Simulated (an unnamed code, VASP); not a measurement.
# Two plane-wave programs on Si

```xyz
8
Lattice="7.1039 0.0000 0.0000 0.0000 5.3181 0.0000 0.0000 0.0000 3.4620" Properties=species:S:1:pos:R:3 pbc="T T T"
Si    0.0000    0.9026    0.5854
Si    3.5520    4.4155    2.3164
Si    3.5520    0.9026    1.1456
Si    0.0000    4.4155    2.8766
Si    1.7760    2.0381    0.8655
Si    1.7760    3.2800    2.5965
Si    5.3279    3.2800    2.5965
Si    5.3279    2.0381    0.8655
```

Alike in both runs: task relaxation of cell and atoms; functional PBE; k mesh 4 × 4 × 6; occupations gaussian, width 0.1 eV; no spin polarisation.

```csv
,VASP,unnamed code
version,VASP 6.6.1,unnamed code
potentials or method,"VASP PAW PBE potentials, release 64 (Si)","scalar-relativistic, plane waves, PAW"
plane-wave cutoff (eV),600,420
valence electrons in the cell,32,32
```

```tsv
	VASP	unnamed code	unnamed code less VASP
gap on the k mesh at the Fermi level, each at its own relaxed structure (eV)	0.63	0.64	+0.004
relaxed volume (Å³/atom)	20.46	20.43	-0.038
relaxed cell length with the largest relative difference (Å)	7.743	7.725	-0.0183
energy change over the relaxation (meV/atom)	-766	-769	-3.0
```

Caveats: the volume moved by over 15 %. A k mesh can miss the band edges. PBE gaps usually lie below the measured ones, often by a third to a half.

Run times:

|  | VASP | unnamed code |
| --- | --- | --- |
| wall time | not given | 46 s |
| run on | 1 core | 1 thread |
| processor | Intel Xeon 6975P-C (Granite Rapids) | Arm Neoverse V2 |
| launch command | `mpirun -np 1 vasp_std > vasp.out` | `dft run input.yaml --threads 1 --pin off --max-ram 2560MiB --backend cpu --events-out ev --progress --plain --runs-dir out` |

Each run was timed once on a shared host, so it is rough. The unnamed code's time covers its whole relaxation, of 7 steps. The unnamed code was a development build.
